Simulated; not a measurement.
A relaxation computed with an electronic-structure code, from input to last step.

```yaml
crystal:
  lattice:
    - [18.3, 0.0, 0.0]
    - [0.0, 12.3, 0.0]
    - [0.0, 0.0, 6.4112898581]
  atoms:
    - { symbol: Sn, position: [0.6517032756, 0.5, 0.3333333333] }
    - { symbol: Sn, position: [0.7528387927, 0.5, 0.8333333333] }
    - { symbol: Sn, position: [0.4494322415, 0.5, 0.3333333333] }
    - { symbol: Sn, position: [0.5505677585, 0.5, 0.8333333333] }
    - { symbol: Sn, position: [0.2471612073, 0.5, 0.3333333333] }
    - { symbol: Sn, position: [0.3482967244, 0.5, 0.8333333333] }
    - { symbol: S, position: [0.7528387927, 0.620205705, 0.1666666667] }
    - { symbol: S, position: [0.5505677585, 0.620205705, 0.1666666667] }
    - { symbol: S, position: [0.6517032756, 0.620205705, 0.6666666667] }
    - { symbol: S, position: [0.3482967244, 0.620205705, 0.1666666667] }
    - { symbol: S, position: [0.4494322415, 0.620205705, 0.6666666667] }
    - { symbol: S, position: [0.2471612073, 0.620205705, 0.6666666667] }
    - { symbol: S, position: [0.6517032756, 0.379794295, 0.0] }
    - { symbol: S, position: [0.7528387927, 0.379794295, 0.5] }
    - { symbol: S, position: [0.4494322415, 0.379794295, 0.0] }
    - { symbol: S, position: [0.5505677585, 0.379794295, 0.5] }
    - { symbol: S, position: [0.2471612073, 0.379794295, 0.0] }
    - { symbol: S, position: [0.3482967244, 0.379794295, 0.5] }
basis:
  ecutwfc: 420
kpoints:
  mp_grid: { grid: [1, 1, 5] }
hamiltonian:
  xc: pbe
scf:
  occupations: { method: gaussian, width: 0.05 }
output:
  forces: true
  stress: true
  eigenvalues: true
  populations: true
  write_density: true
  write_potential: true
  elf: true
  volumetric_format: npy
relax:
  adjacent_minimum: "off"
  f_tol: 0.02
  max_steps: 45
  cell: { fix: [a, b, alpha, beta, gamma], stress_tol: 0.03 }
```

```bash
dft run input.yaml --threads 4 --pin off --max-ram 11264MiB --backend cpu --events-out ev --progress --plain --runs-dir out
```

Method: DFT PBE, scalar-relativistic, plane waves, PAW.

Of 9 frames 8 are shown, positions in Å and forces in eV/Å; the SCF threshold varies from step to step. Steps run on the plane waves of an earlier cell, with a Pulay correction in the pressure. The basis is chosen afresh for the last frame, the zero of the energies, and at times for earlier ones too; energy and pressure can step there, also at an unchanged geometry. Where two frames share a geometry here, they differ by under 2 meV/atom and 0.3 GPa.

```xyz
18
Lattice="18.3000 0.0000 0.0000 0.0000 12.3000 0.0000 0.0000 0.0000 6.4113" Properties=species:S:1:pos:R:3:forces:R:3 pbc="T T T" step=1 free_energy_over_end_meV_per_atom=94.56 pressure_GPa=-0.64
Sn   11.9262    6.1500    2.1371    0.6359    0.0000    0.0000
Sn   13.7769    6.1500    5.3427   -1.7264    0.0000    0.0000
Sn    8.2246    6.1500    2.1371    0.1873    0.0000    0.0000
Sn   10.0754    6.1500    5.3427   -0.1873    0.0000    0.0000
Sn    4.5230    6.1500    2.1371    1.7264    0.0000    0.0000
Sn    6.3738    6.1500    5.3427   -0.6359    0.0000    0.0000
S    13.7769    7.6285    1.0685    0.2798   -0.5924   -0.9839
S    10.0754    7.6285    1.0685   -0.1311   -0.0109   -0.0096
S    11.9262    7.6285    4.2742    0.3907    0.0796   -0.0588
S     6.3738    7.6285    1.0685   -0.3907    0.0796   -0.0588
S     8.2246    7.6285    4.2742    0.1311   -0.0109   -0.0096
S     4.5230    7.6285    4.2742   -0.2798   -0.5924   -0.9839
S    11.9262    4.6715    0.0000    0.3907   -0.0796    0.0588
S    13.7769    4.6715    3.2056    0.2798    0.5924    0.9839
S     8.2246    4.6715    0.0000    0.1311    0.0109    0.0096
S    10.0754    4.6715    3.2056   -0.1311    0.0109    0.0096
S     4.5230    4.6715    0.0000   -0.2798    0.5924    0.9839
S     6.3738    4.6715    3.2056   -0.3907   -0.0796    0.0588
18
Lattice="18.3000 0.0000 0.0000 0.0000 12.3000 0.0000 0.0000 0.0000 6.3590" Properties=species:S:1:pos:R:3:forces:R:3 pbc="T T T" step=2 free_energy_over_end_meV_per_atom=33.50 pressure_GPa=-0.16
Sn   11.9941    6.1500    2.1197    0.2817    0.0000    0.0000
Sn   13.5860    6.1500    5.2992   -0.4541    0.0000    0.0000
Sn    8.2232    6.1500    2.1197    0.4126    0.0000    0.0000
Sn   10.0768    6.1500    5.2992   -0.4126    0.0000    0.0000
Sn    4.7140    6.1500    2.1197    0.4541    0.0000    0.0000
Sn    6.3059    6.1500    5.2992   -0.2817    0.0000    0.0000
S    13.8229    7.5704    0.9492    0.2296   -0.4080   -0.5279
S    10.0760    7.6215    1.0692    0.0568   -0.0339   -0.0946
S    11.9292    7.6705    4.2160   -0.0731    0.1782   -0.1565
S     6.3708    7.6705    1.0365    0.0731    0.1782   -0.1565
S     8.2240    7.6215    4.2488   -0.0568   -0.0339   -0.0946
S     4.4771    7.5704    4.1287   -0.2296   -0.4080   -0.5279
S    11.9292    4.6295    0.0234   -0.0731   -0.1782    0.1565
S    13.8229    4.7296    3.2902    0.2296    0.4080    0.5279
S     8.2240    4.6785   -0.0094   -0.0568    0.0339    0.0946
S    10.0760    4.6785    3.1701    0.0568    0.0339    0.0946
S     4.4771    4.7296    0.1107   -0.2296    0.4080    0.5279
S     6.3708    4.6295    3.2029    0.0731   -0.1782    0.1565
18
Lattice="18.3000 0.0000 0.0000 0.0000 12.3000 0.0000 0.0000 0.0000 6.3596" Properties=species:S:1:pos:R:3:forces:R:3 pbc="T T T" step=3 free_energy_over_end_meV_per_atom=5.73 pressure_GPa=0.20
Sn   12.0804    6.1500    2.1199    0.1964    0.0000    0.0000
Sn   13.4291    6.1500    5.2996   -0.1251    0.0000    0.0000
Sn    8.3304    6.1500    2.1199   -0.0009    0.0000    0.0000
Sn    9.9696    6.1500    5.2996    0.0009    0.0000    0.0000
Sn    4.8709    6.1500    2.1199    0.1251    0.0000    0.0000
Sn    6.2196    6.1500    5.2996   -0.1964    0.0000    0.0000
S    13.9351    7.4555    0.8376    0.1989    0.0248    0.2835
S    10.1438    7.6186    1.0349   -0.0379   -0.0026   -0.0060
S    11.8536    7.7051    4.1809   -0.1607    0.0590   -0.1542
S     6.4464    7.7051    1.0011    0.1607    0.0590   -0.1542
S     8.1562    7.6186    4.2147    0.0379   -0.0026   -0.0060
S     4.3649    7.4555    4.0174   -0.1989    0.0248    0.2835
S    11.8536    4.5949    0.0588   -0.1607   -0.0590    0.1542
S    13.9351    4.8445    3.4021    0.1989   -0.0248   -0.2835
S     8.1562    4.6814    0.0250    0.0379    0.0026    0.0060
S    10.1438    4.6814    3.2048   -0.0379    0.0026    0.0060
S     4.3649    4.8445    0.2223   -0.1989   -0.0248   -0.2835
S     6.4464    4.5949    3.2386    0.1607   -0.0590    0.1542
18
Lattice="18.3000 0.0000 0.0000 0.0000 12.3000 0.0000 0.0000 0.0000 6.3905" Properties=species:S:1:pos:R:3:forces:R:3 pbc="T T T" step=4 free_energy_over_end_meV_per_atom=1.56 pressure_GPa=-0.04
Sn   12.1711    6.1500    2.1302   -0.0545    0.0000    0.0000
Sn   13.4115    6.1500    5.3255   -0.0446    0.0000    0.0000
Sn    8.3364    6.1500    2.1302    0.1330    0.0000    0.0000
Sn    9.9636    6.1500    5.3255   -0.1330    0.0000    0.0000
Sn    4.8885    6.1500    2.1302    0.0446    0.0000    0.0000
Sn    6.1289    6.1500    5.3255    0.0545    0.0000    0.0000
S    14.0749    7.3810    0.8594   -0.0711   -0.0944   -0.0649
S    10.1658    7.5924    1.0463    0.0603    0.1219   -0.1139
S    11.8312    7.7092    4.1589    0.0907   -0.0447    0.1655
S     6.4688    7.7092    0.9636   -0.0907   -0.0447    0.1655
S     8.1342    7.5924    4.2416   -0.0603    0.1219   -0.1139
S     4.2251    7.3810    4.0546    0.0711   -0.0944   -0.0649
S    11.8312    4.5908    0.1015    0.0907    0.0447   -0.1655
S    14.0749    4.9190    3.4010   -0.0711    0.0944    0.0649
S     8.1342    4.7076    0.0188   -0.0603   -0.1219    0.1139
S    10.1658    4.7076    3.2140    0.0603   -0.1219    0.1139
S     4.2251    4.9190    0.2057    0.0711    0.0944    0.0649
S     6.4688    4.5908    3.2967   -0.0907    0.0447   -0.1655
18
Lattice="18.3000 0.0000 0.0000 0.0000 12.3000 0.0000 0.0000 0.0000 6.4075" Properties=species:S:1:pos:R:3:forces:R:3 pbc="T T T" step=5 free_energy_over_end_meV_per_atom=0.53 pressure_GPa=-0.04
Sn   12.1374    6.1500    2.1358    0.0764    0.0000    0.0000
Sn   13.3788    6.1500    5.3396    0.0311    0.0000    0.0000
Sn    8.3790    6.1500    2.1358   -0.0290    0.0000    0.0000
Sn    9.9210    6.1500    5.3396    0.0290    0.0000    0.0000
Sn    4.9212    6.1500    2.1358   -0.0311    0.0000    0.0000
Sn    6.1626    6.1500    5.3396   -0.0764    0.0000    0.0000
S    14.0539    7.3548    0.8662   -0.0393   -0.0362   -0.0756
S    10.1665    7.6285    1.0144   -0.0157   -0.1033    0.0768
S    11.8039    7.7026    4.1828    0.0049    0.0008    0.0409
S     6.4961    7.7026    0.9791   -0.0049    0.0008    0.0409
S     8.1335    7.6285    4.2182    0.0157   -0.1033    0.0768
S     4.2461    7.3548    4.0699    0.0393   -0.0362   -0.0756
S    11.8039    4.5974    0.0888    0.0049   -0.0008   -0.0409
S    14.0539    4.9452    3.4054   -0.0393    0.0362    0.0756
S     8.1335    4.6715    0.0535    0.0157    0.1033   -0.0768
S    10.1665    4.6715    3.2572   -0.0157    0.1033   -0.0768
S     4.2461    4.9452    0.2017    0.0393    0.0362    0.0756
S     6.4961    4.5974    3.2926   -0.0049   -0.0008   -0.0409
18
Lattice="18.3000 0.0000 0.0000 0.0000 12.3000 0.0000 0.0000 0.0000 6.4238" Properties=species:S:1:pos:R:3:forces:R:3 pbc="T T T" step=6 free_energy_over_end_meV_per_atom=0.12 pressure_GPa=0.02
Sn   12.1386    6.1500    2.1413   -0.0203    0.0000    0.0000
Sn   13.3714    6.1500    5.3532    0.0223    0.0000    0.0000
Sn    8.3578    6.1500    2.1413    0.0933    0.0000    0.0000
Sn    9.9422    6.1500    5.3532   -0.0933    0.0000    0.0000
Sn    4.9286    6.1500    2.1413   -0.0223    0.0000    0.0000
Sn    6.1614    6.1500    5.3532    0.0203    0.0000    0.0000
S    14.0510    7.3426    0.8607    0.0121    0.0138    0.0090
S    10.1702    7.6105    1.0389   -0.0067   -0.0062    0.0005
S    11.7982    7.7069    4.2085    0.0282    0.0112   -0.0106
S     6.5018    7.7069    0.9966   -0.0282    0.0112   -0.0106
S     8.1298    7.6105    4.2508    0.0067   -0.0062    0.0005
S     4.2490    7.3426    4.0726   -0.0121    0.0138    0.0090
S    11.7982    4.5931    0.0741    0.0282   -0.0112    0.0106
S    14.0510    4.9574    3.4218    0.0121   -0.0138   -0.0090
S     8.1298    4.6895    0.0318    0.0067    0.0062   -0.0005
S    10.1702    4.6895    3.2437   -0.0067    0.0062   -0.0005
S     4.2490    4.9574    0.2099   -0.0121   -0.0138   -0.0090
S     6.5018    4.5931    3.2860   -0.0282   -0.0112    0.0106
18
Lattice="18.3000 0.0000 0.0000 0.0000 12.3000 0.0000 0.0000 0.0000 6.4160" Properties=species:S:1:pos:R:3:forces:R:3 pbc="T T T" step=7 free_energy_over_end_meV_per_atom=0.03 pressure_GPa=-0.01
Sn   12.1462    6.1500    2.1387    0.0345    0.0000    0.0000
Sn   13.3854    6.1500    5.3467   -0.0105    0.0000    0.0000
Sn    8.3669    6.1500    2.1387   -0.0364    0.0000    0.0000
Sn    9.9331    6.1500    5.3467    0.0364    0.0000    0.0000
Sn    4.9146    6.1500    2.1387    0.0105    0.0000    0.0000
Sn    6.1538    6.1500    5.3467   -0.0345    0.0000    0.0000
S    14.0606    7.3487    0.8610   -0.0085    0.0020    0.0036
S    10.1720    7.6089    1.0345   -0.0070    0.0144   -0.0023
S    11.8134    7.7082    4.1995   -0.0131   -0.0225    0.0024
S     6.4866    7.7082    0.9915    0.0131   -0.0225    0.0024
S     8.1280    7.6089    4.2425    0.0070    0.0144   -0.0023
S     4.2394    7.3487    4.0690    0.0085    0.0020    0.0036
S    11.8134    4.5918    0.0778   -0.0131    0.0225   -0.0024
S    14.0606    4.9513    3.4164   -0.0085   -0.0020   -0.0036
S     8.1280    4.6911    0.0348    0.0070   -0.0144    0.0023
S    10.1720    4.6911    3.2428   -0.0070   -0.0144    0.0023
S     4.2394    4.9513    0.2084    0.0085   -0.0020   -0.0036
S     6.4866    4.5918    3.2858    0.0131    0.0225   -0.0024
18
Lattice="18.3000 0.0000 0.0000 0.0000 12.3000 0.0000 0.0000 0.0000 6.4164" Properties=species:S:1:pos:R:3:forces:R:3 pbc="T T T" step=9 free_energy_over_end_meV_per_atom=0.00 pressure_GPa=0.00
Sn   12.1485    6.1500    2.1388   -0.0102    0.0000    0.0000
Sn   13.3837    6.1500    5.3470   -0.0018    0.0000    0.0000
Sn    8.3655    6.1500    2.1388    0.0032    0.0000    0.0000
Sn    9.9345    6.1500    5.3470   -0.0032    0.0000    0.0000
Sn    4.9163    6.1500    2.1388    0.0018    0.0000    0.0000
Sn    6.1515    6.1500    5.3470    0.0102    0.0000    0.0000
S    14.0573    7.3515    0.8606    0.0025    0.0018   -0.0007
S    10.1702    7.6109    1.0343    0.0016   -0.0024    0.0009
S    11.8111    7.7053    4.1995   -0.0003    0.0008   -0.0015
S     6.4889    7.7053    0.9914    0.0003    0.0008   -0.0015
S     8.1298    7.6109    4.2425   -0.0016   -0.0024    0.0009
S     4.2427    7.3515    4.0688   -0.0025    0.0018   -0.0007
S    11.8111    4.5947    0.0780   -0.0003   -0.0008    0.0015
S    14.0573    4.9485    3.4170    0.0025   -0.0018    0.0007
S     8.1298    4.6891    0.0351   -0.0016    0.0024   -0.0009
S    10.1702    4.6891    3.2433    0.0016    0.0024   -0.0009
S     4.2427    4.9485    0.2088   -0.0025   -0.0018    0.0007
S     6.4889    4.5947    3.2862    0.0003   -0.0008    0.0015
```

The run took 2.5 min on 4 threads of Arm Neoverse V1 (shared host), peak memory 2.5 GiB.